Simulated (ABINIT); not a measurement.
A run of ABINIT 10.8.3 (patched build) is set up as follows.

The input run.abi:

```
pp_dirpath "./"
pseudos "Pt.GGA_PBE-JTH.xml, Te.GGA_PBE-JTH.xml"

acell 3*1.0 Angstrom
rprim
     3.9548758500     0.0000000000     0.0000000000
    -1.9774379300     3.4250229600     0.0000000000
     0.0000000000     0.0000000000     3.8597628900
ntypat 2
znucl 78 52
natom 2
typat 1 2
xred
     0.0085090000     0.0033000000    -0.0137050000
     0.6513250000     0.3293910000     0.5054590000
chkprim 0
chksymtnons 0
tolsym 1.0e-6

ecut 16.0
pawecutdg 32.0
pawxcdev 0

kptopt 1
ngkpt 8 8 7
nshiftk 1
shiftk 0.0 0.0 0.0

ixc 11

nband 12
occopt 3
tsmear 0.00183747

nstep 100
tolvrs 1.0e-9

iomode 3
prtwf 0
prtden 0
prteig 0
prtebands 0
```

Potentials or basis: JTH PAW PBE v2.0.

Command:

```sh
$ abinit run.abi > log 2>&1
```

**Question.** Estimate the band gap on the k mesh.

**Answer.** None (metal or under the smearing width).

**Question.** What does it give for the pressure?

**Answer.** -10.9 GPa.

**Question.** What does it give for the largest force?

**Answer.** 0.135 eV/Å.

Forces on the atoms (eV/Å):
```
Pt   0.087  0.022 -0.100
Te  -0.087 -0.022  0.100
```

The run has no spin-orbit coupling, so splittings on Pt, Te are missing.

Run time: the PBE single point behind this (2 atoms in its input) took 1.8 min on one thread of Arm Neoverse V1. The host was shared with other jobs, which can slow a run.
